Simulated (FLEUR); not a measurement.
# TePd (Pm-3m) in FLEUR: single point with r2SCAN+U

Aim: the single point of TePd with r2SCAN+U.

Program: FLEUR MaX-R8.1 (later development tree). These are calculated values, not measurements. Logs are shortened: lines on timing, memory, paths and dates and some standing lists are left out, and cuts for length are marked.

## (1) Starting point

Symmetry: Pm-3m, No. 221, cubic system. The conventional cell has a = 3.631 Å, b = 3.631 Å, c = 3.631 Å, α = 90.00°, β = 90.00°, γ = 90.00°. Around Pd (site symmetry m-3m) lie 8 Te at 3.14 Å. Te (site symmetry m-3m) has 8 Pd at 3.14 Å as nearest neighbours.

Measurements of this composition are mostly on another form, of space group No. 194.

## (2) Single point, r2SCAN+U

Contents of inp.xml:

```xml
<?xml version="1.0" encoding="UTF-8" standalone="no"?>
<fleurInput fleurInputVersion="0.39">
   <comment>
      TePd                                                                                                
   </comment>
   <calculationSetup>
      <cutoffs Kmax="4.1" Gmax="12.7" GmaxXC="12.7" numbands="0"/>
      <scfLoop itmax="100" minDistance="0.0002" maxIterBroyd="50" imix="Anderson" alpha="0.05" precondParam="0.0" spinf="2.0" sdNocoIR="T"/>
      <coreElectrons ctail="F" frcor="F" kcrel="0" coretail_lmax="0"/>
      <xcFunctional name="LibXC" relativisticCorrections="F">
         <LibXCName exchange="mgga_x_r2scan" correlation="mgga_c_r2scan"/>
         <AuxGGA exchange="117" correlation="130"/>
      </xcFunctional>
      <magnetism jspins="1"/>
      <soc l_soc="F" theta="0.0" phi="0.0" spav="F"/>
      <expertModes spex="0" secvar="F"/>
      <geometryOptimization l_f="F" forcealpha="1.0" forcemix="BFGS" epsdisp="0.00001" epsforce="0.00001"/>
      <ldaU l_linMix="F" mixParam="0.05" spinf="1.0"/>
   </calculationSetup>
   <cell>
      <bzIntegration valenceElectrons="40.0" mode="gauss" fermiSmearingEnergy="0.00183747">
         <kPointListSelection listName="default-1"/>
         <!-- k-points included here -->
         <xi:include xmlns:xi="http://www.w3.org/2001/XInclude" href="kpts.xml"> </xi:include>
      </bzIntegration>
      <!-- symmetry operations included here -->
      <xi:include xmlns:xi="http://www.w3.org/2001/XInclude" href="sym.xml"> </xi:include>
      <bulkLattice scale="1.0">
         <bravaisMatrix>
            <row-1>    6.8617715297193227     0.0000000000000000     0.0000000000000000</row-1>
            <row-2>    0.0000000000000000     6.8617715297193227     0.0000000000000000</row-2>
            <row-3>    0.0000000000000000     0.0000000000000000     6.8617715297193227</row-3>
         </bravaisMatrix>
      </bulkLattice>
[... 20 lines left out ...]
         <mtSphere radius="2.66" gridPoints="879" logIncrement="0.015"/>
         <atomicCutoffs lmax="10" lnonsphr="10"/>
         <electronConfig flipSpins="F">
            <coreConfig>(1s1/2) (2s1/2) (2p1/2) (2p3/2) (3s1/2) (3p1/2) (3p3/2) (4s1/2) (3d3/2) (3d5/2)</coreConfig>
            <valenceConfig>(4p1/2) (4p3/2) (5s1/2) (4d3/2) (4d5/2) (5p1/2) (5p3/2)</valenceConfig>
            <stateOccupation state="(5p1/2)" spinUp="0.666667" spinDown="0.666667"/>
            <stateOccupation state="(5p3/2)" spinUp="1.333333" spinDown="1.333333"/>
         </electronConfig>
         <energyParameters s="5" p="5" d="5" f="4"/>
         <lo type="SCLO" l="1" n="4" eDeriv="0"/>
         <lo type="SCLO" l="1" n="4" eDeriv="1"/>
         <lo type="SCLO" l="2" n="4" eDeriv="0"/>
         <lo type="SCLO" l="2" n="4" eDeriv="1"/>
         <lo type="SCLO" l="0" n="5" eDeriv="2"/>
         <lo type="SCLO" l="3" n="4" eDeriv="2"/>
      </species>
   </atomSpecies>
   <atomGroups>
      <atomGroup species="Palladium (Pd)">
         <relPos label="                   1">.0000000000 .0000000000 .0000000000</relPos>
         <force calculate="T" relaxXYZ="TTT"/>
      </atomGroup>
      <atomGroup species="Tellurium (Te)">
         <relPos label="                   2">1.000/2.000 1.000/2.000 1.000/2.000</relPos>
         <force calculate="T" relaxXYZ="TTT"/>
      </atomGroup>
   </atomGroups>
   <output dos="F" band="F" slice="F">
      <checks vchk="F" cdinf="F"/>
      <bandDOS minEnergy="-.5*Htr" maxEnergy="0.5*Htr" sigma="0.015" storeEVData="T"/>
      <vacuumDOS vacdos="F" integ="F" star="F" nstars="0" locx1="0.0" locy1="0.0" locx2="0.0" locy2="0.0" nstm="0" tworkf="0.0"/>
      <unfoldingBand unfoldBand="F" supercellX="1" supercellY="1" supercellZ="1"/>
      <plotting iplot="0" polar="F">
         <plot TwoD="T" vec1="  1.0  0.0  0.0" vec2="  0.0  1.0  0.0" vec3="  0.0  0.0  1.0" zero="  0.0  0.0  0.0" file="plot"/>
      </plotting>
      <chargeDensitySlicing numkpt="0" minEigenval="0.0" maxEigenval="0.0" nnne="0" pallst="F"/>
      <specialOutput eonly="F"/>
      <moessbauerParams electricFieldGradient="T" isomerShift="T" coreHyperfine="T" valenceHyperfine="T"/>
      <magneticCircularDichroism mcd="F" energyLo="-10.0" energyUp="0.0"/>
   </output>
  <!-- We include the file relax.xml here to enable relaxations (see documentation) -->
  <xi:include xmlns:xi="http://www.w3.org/2001/XInclude" href="relax.xml"> <xi:fallback/> </xi:include>
</fleurInput>
```

Contents of crystal.txt:

```
TePd
&input cartesian=F /
3.6310931200  0.0000000000  0.0000000000
0.0000000000  3.6310931200  0.0000000000
0.0000000000  0.0000000000  3.6310931200
1.8897261246
1.0 1.0 1.0

2
46 0.0000000000  0.0000000000  0.0000000000
52 0.5000000000  0.5000000000  0.5000000000

&kpt div1=5 div2=5 div3=5 gamma=T /
```

Potentials or basis: all-electron, FLAPW.

On the command line:

```bash
$ inpgen -f crystal.txt -profile fastHighL
$ # inp.xml edited to the form shown
$ fleur_MPI
```

The program printed:

```text
Welcome to FLEUR        (www.flapw.de)
      MaX-Release 8.1          (www.max-centre.eu)
 func_ids         498         497         498         497
 MetaGGA potential functional detected - V_tau will be computed
 Auxiliary Potential for radial basis: exchange=         117  correlation=         130
The functional 'Re-regularized SCAN exchange by Furness et al' is an exchange functional, it belongs to the 'MGGA' family and is defined in the reference(s):
[1] J. W. Furness, A. D. Kaplan, J. Ning, J. P. Perdew, and J. Sun.,  J. Phys. Chem. Lett. 11, 8208-8215 (2020)
[2] J. W. Furness, A. D. Kaplan, J. Ning, J. P. Perdew, and J. Sun.,  J. Phys. Chem. Lett. 11, 9248-9248 (2020)
The functional 'Re-regularized SCAN correlation by Furness et al' is a correlation functional, it belongs to the 'MGGA' family and is defined in the reference(s):
[1] J. W. Furness, A. D. Kaplan, J. Ning, J. P. Perdew, and J. Sun.,  J. Phys. Chem. Lett. 11, 8208-8215 (2020)
[2] J. W. Furness, A. D. Kaplan, J. Ning, J. P. Perdew, and J. Sun.,  J. Phys. Chem. Lett. 11, 9248-9248 (2020)
 Using same functional for VXC and EXC

 ========== k-point set info ==========
 Selected k-point list: default-1
 k-point list type: mesh
 5 x 5 x 5
 Number of k points: 10

 ------------Calculation Setup---------------------------
 Number of MPI-tasks      :            1
 Number of PE/node        :            1
 Number of OMP-threads    :            1
 Most efficient MPI parallelization for:
           1           2           5          10
 Additional eigenvalue parallelization possible
 Number of basis functions:          473
 Approximate size of matrices (H+S) per k-point:         0.003 GB
 --------------------------------------------------------
The functional 'Hammer, Hansen, and Norskov' is an exchange functional, it belongs to the 'GGA' family and is defined in the reference(s):
[1] B. Hammer, L. B. Hansen, and J. K. Nørskov.,  Phys. Rev. B 59, 7413 (1999)
The functional 'Perdew, Burke & Ernzerhof' is a correlation functional, it belongs to the 'GGA' family and is defined in the reference(s):
[1] J. P. Perdew, K. Burke, and M. Ernzerhof.,  Phys. Rev. Lett. 77, 3865 (1996)
[2] J. P. Perdew, K. Burke, and M. Ernzerhof.,  Phys. Rev. Lett. 78, 1396 (1997)
 Using same functional for VXC and EXC
 Using auxiliary GGA potential for the first iteration of MetaGGA calculation.
 no density matrix found ... skipping LDA+U
 Reset of history
 Reset of history
 Reset of history
 Iteration:     1   Distance:      26.54312602 me/bohr^3
The functional 'Hammer, Hansen, and Norskov' is an exchange functional, it belongs to the 'GGA' family and is defined in the reference(s):
[1] B. Hammer, L. B. Hansen, and J. K. Nørskov.,  Phys. Rev. B 59, 7413 (1999)
The functional 'Perdew, Burke & Ernzerhof' is a correlation functional, it belongs to the 'GGA' family and is defined in the reference(s):
[1] J. P. Perdew, K. Burke, and M. Ernzerhof.,  Phys. Rev. Lett. 77, 3865 (1996)
[2] J. P. Perdew, K. Burke, and M. Ernzerhof.,  Phys. Rev. Lett. 78, 1396 (1997)
 Using same functional for VXC and EXC
 Iteration:     2   Distance:      26.78472415 me/bohr^3
The functional 'Hammer, Hansen, and Norskov' is an exchange functional, it belongs to the 'GGA' family and is defined in the reference(s):
[1] B. Hammer, L. B. Hansen, and J. K. Nørskov.,  Phys. Rev. B 59, 7413 (1999)
The functional 'Perdew, Burke & Ernzerhof' is a correlation functional, it belongs to the 'GGA' family and is defined in the reference(s):
[1] J. P. Perdew, K. Burke, and M. Ernzerhof.,  Phys. Rev. Lett. 77, 3865 (1996)
[2] J. P. Perdew, K. Burke, and M. Ernzerhof.,  Phys. Rev. Lett. 78, 1396 (1997)
 Using same functional for VXC and EXC
 Iteration:     3   Distance:      24.88393446 me/bohr^3
The functional 'Hammer, Hansen, and Norskov' is an exchange functional, it belongs to the 'GGA' family and is defined in the reference(s):
[1] B. Hammer, L. B. Hansen, and J. K. Nørskov.,  Phys. Rev. B 59, 7413 (1999)
The functional 'Perdew, Burke & Ernzerhof' is a correlation functional, it belongs to the 'GGA' family and is defined in the reference(s):
[1] J. P. Perdew, K. Burke, and M. Ernzerhof.,  Phys. Rev. Lett. 77, 3865 (1996)
[2] J. P. Perdew, K. Burke, and M. Ernzerhof.,  Phys. Rev. Lett. 78, 1396 (1997)
 Using same functional for VXC and EXC
 Iteration:     4   Distance:      16.23288695 me/bohr^3
The functional 'Hammer, Hansen, and Norskov' is an exchange functional, it belongs to the 'GGA' family and is defined in the reference(s):
[1] B. Hammer, L. B. Hansen, and J. K. Nørskov.,  Phys. Rev. B 59, 7413 (1999)
The functional 'Perdew, Burke & Ernzerhof' is a correlation functional, it belongs to the 'GGA' family and is defined in the reference(s):
[1] J. P. Perdew, K. Burke, and M. Ernzerhof.,  Phys. Rev. Lett. 77, 3865 (1996)
[2] J. P. Perdew, K. Burke, and M. Ernzerhof.,  Phys. Rev. Lett. 78, 1396 (1997)
 Using same functional for VXC and EXC
 Iteration:     5   Distance:      16.43434791 me/bohr^3
The functional 'Hammer, Hansen, and Norskov' is an exchange functional, it belongs to the 'GGA' family and is defined in the reference(s):
[1] B. Hammer, L. B. Hansen, and J. K. Nørskov.,  Phys. Rev. B 59, 7413 (1999)
The functional 'Perdew, Burke & Ernzerhof' is a correlation functional, it belongs to the 'GGA' family and is defined in the reference(s):
[1] J. P. Perdew, K. Burke, and M. Ernzerhof.,  Phys. Rev. Lett. 77, 3865 (1996)
[2] J. P. Perdew, K. Burke, and M. Ernzerhof.,  Phys. Rev. Lett. 78, 1396 (1997)
 Using same functional for VXC and EXC
 Iteration:     6   Distance:       2.14868723 me/bohr^3
The functional 'Hammer, Hansen, and Norskov' is an exchange functional, it belongs to the 'GGA' family and is defined in the reference(s):
[1] B. Hammer, L. B. Hansen, and J. K. Nørskov.,  Phys. Rev. B 59, 7413 (1999)
The functional 'Perdew, Burke & Ernzerhof' is a correlation functional, it belongs to the 'GGA' family and is defined in the reference(s):
[1] J. P. Perdew, K. Burke, and M. Ernzerhof.,  Phys. Rev. Lett. 77, 3865 (1996)
[2] J. P. Perdew, K. Burke, and M. Ernzerhof.,  Phys. Rev. Lett. 78, 1396 (1997)
 Using same functional for VXC and EXC
 Iteration:     7   Distance:       2.31406308 me/bohr^3
The functional 'Hammer, Hansen, and Norskov' is an exchange functional, it belongs to the 'GGA' family and is defined in the reference(s):
[1] B. Hammer, L. B. Hansen, and J. K. Nørskov.,  Phys. Rev. B 59, 7413 (1999)
The functional 'Perdew, Burke & Ernzerhof' is a correlation functional, it belongs to the 'GGA' family and is defined in the reference(s):
[1] J. P. Perdew, K. Burke, and M. Ernzerhof.,  Phys. Rev. Lett. 77, 3865 (1996)
[2] J. P. Perdew, K. Burke, and M. Ernzerhof.,  Phys. Rev. Lett. 78, 1396 (1997)
 Using same functional for VXC and EXC
 Iteration:     8   Distance:       0.56635149 me/bohr^3
The functional 'Hammer, Hansen, and Norskov' is an exchange functional, it belongs to the 'GGA' family and is defined in the reference(s):
[1] B. Hammer, L. B. Hansen, and J. K. Nørskov.,  Phys. Rev. B 59, 7413 (1999)
The functional 'Perdew, Burke & Ernzerhof' is a correlation functional, it belongs to the 'GGA' family and is defined in the reference(s):
[1] J. P. Perdew, K. Burke, and M. Ernzerhof.,  Phys. Rev. Lett. 77, 3865 (1996)
[2] J. P. Perdew, K. Burke, and M. Ernzerhof.,  Phys. Rev. Lett. 78, 1396 (1997)
 Using same functional for VXC and EXC
 Iteration:     9   Distance:       0.30035855 me/bohr^3
[... 15 lines left out ...]
[1] B. Hammer, L. B. Hansen, and J. K. Nørskov.,  Phys. Rev. B 59, 7413 (1999)
The functional 'Perdew, Burke & Ernzerhof' is a correlation functional, it belongs to the 'GGA' family and is defined in the reference(s):
[1] J. P. Perdew, K. Burke, and M. Ernzerhof.,  Phys. Rev. Lett. 77, 3865 (1996)
[2] J. P. Perdew, K. Burke, and M. Ernzerhof.,  Phys. Rev. Lett. 78, 1396 (1997)
 Using same functional for VXC and EXC
 Iteration:    12   Distance:       0.01903147 me/bohr^3
The functional 'Hammer, Hansen, and Norskov' is an exchange functional, it belongs to the 'GGA' family and is defined in the reference(s):
[1] B. Hammer, L. B. Hansen, and J. K. Nørskov.,  Phys. Rev. B 59, 7413 (1999)
The functional 'Perdew, Burke & Ernzerhof' is a correlation functional, it belongs to the 'GGA' family and is defined in the reference(s):
[1] J. P. Perdew, K. Burke, and M. Ernzerhof.,  Phys. Rev. Lett. 77, 3865 (1996)
[2] J. P. Perdew, K. Burke, and M. Ernzerhof.,  Phys. Rev. Lett. 78, 1396 (1997)
 Using same functional for VXC and EXC
 Iteration:    13   Distance:       0.00491605 me/bohr^3
The functional 'Hammer, Hansen, and Norskov' is an exchange functional, it belongs to the 'GGA' family and is defined in the reference(s):
[1] B. Hammer, L. B. Hansen, and J. K. Nørskov.,  Phys. Rev. B 59, 7413 (1999)
The functional 'Perdew, Burke & Ernzerhof' is a correlation functional, it belongs to the 'GGA' family and is defined in the reference(s):
[1] J. P. Perdew, K. Burke, and M. Ernzerhof.,  Phys. Rev. Lett. 77, 3865 (1996)
[2] J. P. Perdew, K. Burke, and M. Ernzerhof.,  Phys. Rev. Lett. 78, 1396 (1997)
 Using same functional for VXC and EXC
 Iteration:    14   Distance:       0.00491278 me/bohr^3
The functional 'Hammer, Hansen, and Norskov' is an exchange functional, it belongs to the 'GGA' family and is defined in the reference(s):
[1] B. Hammer, L. B. Hansen, and J. K. Nørskov.,  Phys. Rev. B 59, 7413 (1999)
The functional 'Perdew, Burke & Ernzerhof' is a correlation functional, it belongs to the 'GGA' family and is defined in the reference(s):
[1] J. P. Perdew, K. Burke, and M. Ernzerhof.,  Phys. Rev. Lett. 77, 3865 (1996)
[2] J. P. Perdew, K. Burke, and M. Ernzerhof.,  Phys. Rev. Lett. 78, 1396 (1997)
 Using same functional for VXC and EXC
 Iteration:    15   Distance:       0.00096349 me/bohr^3
The functional 'Hammer, Hansen, and Norskov' is an exchange functional, it belongs to the 'GGA' family and is defined in the reference(s):
[1] B. Hammer, L. B. Hansen, and J. K. Nørskov.,  Phys. Rev. B 59, 7413 (1999)
The functional 'Perdew, Burke & Ernzerhof' is a correlation functional, it belongs to the 'GGA' family and is defined in the reference(s):
[1] J. P. Perdew, K. Burke, and M. Ernzerhof.,  Phys. Rev. Lett. 77, 3865 (1996)
[2] J. P. Perdew, K. Burke, and M. Ernzerhof.,  Phys. Rev. Lett. 78, 1396 (1997)
 Using same functional for VXC and EXC
 Iteration:    16   Distance:       0.00049367 me/bohr^3
The functional 'Hammer, Hansen, and Norskov' is an exchange functional, it belongs to the 'GGA' family and is defined in the reference(s):
[1] B. Hammer, L. B. Hansen, and J. K. Nørskov.,  Phys. Rev. B 59, 7413 (1999)
The functional 'Perdew, Burke & Ernzerhof' is a correlation functional, it belongs to the 'GGA' family and is defined in the reference(s):
[1] J. P. Perdew, K. Burke, and M. Ernzerhof.,  Phys. Rev. Lett. 77, 3865 (1996)
[2] J. P. Perdew, K. Burke, and M. Ernzerhof.,  Phys. Rev. Lett. 78, 1396 (1997)
 Using same functional for VXC and EXC
 Iteration:    17   Distance:       0.00017896 me/bohr^3

 ********************************************************************
 Run finished successfully
 Stop message:
   all done
 ********************************************************************
```

Run time: 32 s. Hardware: 1 thread of Arm Neoverse V1, shared host; peak memory 0.09 GiB.

Results:

```yaml
Free_energy: -322288.4748 eV
Valence_electrons_inside_the_program's_atomic_spheres: Pd 17.22; Te 19.87 (radii Pd 2.66, Te 2.66 bohr)
```

Levels at points of the mesh, in eV from the Fermi level:
| k point | band 17 | band 18 | band 19 | band 20 | band 21 | band 22 | band 23 | band 24 |
| --- | --- | --- | --- | --- | --- | --- | --- | --- |
| (0.00, 0.00, 0.00) | -2.44 | -2.44 | -0.26 | -0.26 | -0.26 | 3.05 | 7.18 | 7.18 |

Eigenvalues of the final occupation matrices:
| site | spin | trace | eigenvalues |
| --- | --- | --- | --- |
| atom type 1 | 1 | 8.84 | 1.72 1.72 1.72 1.84 1.84 |

Core levels (eV from the Fermi level):
| atom | levels |
| --- | --- |
| 1 Pd | 1s1/2 -24149.9, 2s1/2 -3521.2, 2p1/2 -3265.2, 2p3/2 -3105.9, 3s1/2 -631.2, 3p1/2 -530.2, 3p3/2 -502.4, 3d3/2 -323.9, 3d5/2 -318.4 |
| 2 Te | 1s1/2 -31604.8, 2s1/2 -4841.5, 2p1/2 -4535.2, 2p3/2 -4260.7, 3s1/2 -960.0, 3p1/2 -834.2, 3p3/2 -783.0, 4s1/2 -159.8, 3d3/2 -561.4, 3d5/2 -550.7 |

Caveat: with Gaussian smearing the program prints no entropy term, so the energy of a metal isn't a free energy; the meta-GGA is that of a development version, with a GGA for the radial functions and cores and without core tails; the U is typed as a test and isn't derived for this compound. The run has no spin-orbit coupling, so splittings on Te are missing.
